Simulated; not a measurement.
## CaZnN, relaxation

Input:

```yaml
crystal:
  lattice:
    - [3.37163405, -0.07155425, -0.00117978]
    - [-0.07155425, 3.40921215, -0.01801678]
    - [-0.00249673, -0.03814365, 7.07588322]
  atoms:
    - { symbol: Zn, position: [0.962435, 0.542027, 0.119158] }
    - { symbol: Zn, position: [0.497538, 0.999599, 0.927227] }
    - { symbol: Ca, position: [0.024875, 0.532875, 0.635324] }
    - { symbol: Ca, position: [0.474938, 0.952624, 0.355484] }
    - { symbol: "N", position: [0.002109, 0.501991, 0.330852] }
    - { symbol: "N", position: [0.428823, 0.020716, 0.634839] }
kpoints:
  mp_grid: { grid: [5, 5, 3], shift: [0.5, 0.5, 0.5] }
magnetization:
  spin_polarized: false
scf:
  occupations: { method: fermi_dirac, width: 0.1225 }
  lower_state_search: "off"
hamiltonian:
  pseudopotentials: { kind: paw }
  xc: r2scan
basis:
  ecutwfc: 500
  fft_grid_basis: typed
relax:
  max_steps: 80
output:
  forces: true
  stress: true
  eigenvalues: true
  populations: true
  elf: true
  write_potential: true
  volumetric_format: npy
  dos:
    e_range: [-12, 8]
    de: 0.05
    projected: { site_lists: { Ca: [Ca], "N": ["N"], Zn: [Zn] } }
  bader: false
checkpoint:
  read: saved_state
```

Launch command:

```bash
dft run input.yaml --threads 2 --pin off --max-ram 2560MiB --backend cpu --events-out ev --progress --plain --runs-dir out
```

Origin of the cell: a known structure type with other elements, at an estimated volume, so it need not be a known compound.

The saved state is a converged single point of the same cell.

Steps:

```
step  ΔF (meV/atom)  max force component (eV/Å)  SCF iterations  step was
   1            0.0                      13.613               7  accepted
   2         -384.3                       6.064               9  accepted
   3         -495.8                       1.678               8  accepted
   4         -511.0                       0.096               8  accepted
   5         -511.2                       0.006               8  accepted
   6         -511.2                       0.006               2  accepted
```

Step 1, with forces in eV/Å:

```xyz
6
Lattice="3.372 -0.072 -0.001 -0.072 3.409 -0.018 -0.002 -0.038 7.076" Properties=species:S:1:pos:R:3:forces:R:3 pbc="T T T" step=1
Zn    3.206    1.774    0.832   -1.273    0.542  -13.613
Zn    1.604    3.337    6.542   -0.026    0.152   -1.747
Ca    0.044    1.791    4.486   -2.437   -1.564    2.394
Ca    1.532    3.200    2.498    1.401    2.016   -2.411
N    -0.030    1.699    2.332    0.275   -2.250   10.738
N     1.443    0.016    4.491    2.060    1.104    4.639
```

Step 2, with forces in eV/Å:

```xyz
6
Lattice="3.372 -0.072 -0.001 -0.072 3.409 -0.018 -0.002 -0.038 7.076" Properties=species:S:1:pos:R:3:forces:R:3 pbc="T T T" step=2
Zn    3.220    1.724    0.681   -0.381    0.101   -6.064
Zn    1.631    3.331    6.514   -0.185    0.110   -1.039
Ca   -0.080    1.729    4.623   -0.677   -0.365    0.092
Ca    1.578    3.327    2.465    0.203    0.573   -0.916
N    -0.039    1.703    2.301    0.165   -0.588    5.375
N     1.488    0.001    4.597    0.875    0.169    2.553
```

Step 3, with forces in eV/Å:

```xyz
6
Lattice="3.372 -0.072 -0.001 -0.072 3.409 -0.018 -0.002 -0.038 7.076" Properties=species:S:1:pos:R:3:forces:R:3 pbc="T T T" step=3
Zn    3.247    1.635    0.535    0.062    0.132   -1.144
Zn    1.635    3.301    6.530   -0.197    0.077    0.164
Ca   -0.107    1.705    4.614    0.001    0.119    0.159
Ca    1.540    3.437    2.466   -0.027   -0.253   -0.527
N    -0.101    1.750    2.292    0.087    0.018    1.677
N     1.584   -0.010    4.744    0.074   -0.092   -0.330
```

Step 4, with forces in eV/Å:

```xyz
6
Lattice="3.372 -0.072 -0.001 -0.072 3.409 -0.018 -0.002 -0.038 7.076" Properties=species:S:1:pos:R:3:forces:R:3 pbc="T T T" step=4
Zn    3.272    1.667    0.526    0.004   -0.006   -0.008
Zn    1.557    3.359    6.527   -0.019    0.008    0.001
Ca   -0.101    1.709    4.633    0.004    0.024   -0.050
Ca    1.551    3.389    2.422   -0.003   -0.012    0.041
N    -0.098    1.717    2.347    0.004   -0.005    0.096
N     1.618   -0.025    4.725    0.010   -0.009   -0.080
```

Step 6, with forces in eV/Å:

```xyz
6
Lattice="3.372 -0.072 -0.001 -0.072 3.409 -0.018 -0.002 -0.038 7.076" Properties=species:S:1:pos:R:3:forces:R:3 pbc="T T T" step=6
Zn    3.277    1.661    0.530   -0.005    0.003   -0.006
Zn    1.547    3.367    6.524    0.004   -0.003    0.005
Ca   -0.100    1.714    4.631    0.001    0.000    0.003
Ca    1.552    3.386    2.424    0.001   -0.001   -0.003
N    -0.099    1.715    2.353    0.000    0.001    0.006
N     1.622   -0.025    4.720   -0.001    0.000   -0.004
```

* Free energy lowered by: 511.2 meV/atom
* Final pressure: 15.74 GPa
* Relaxation steps listed: 6

Caveats: no spin, though holes on the anions or broken bonds may carry moments; the SCF threshold is looser than advised for a stress; the given cell is far from equilibrium, with atoms too close or a volume far off; the k mesh is coarse if the cell is a metal.

The run took 2.1 min on 2 threads of Arm Neoverse V1, on a shared host, peak memory 0.54 GiB, from a saved density.
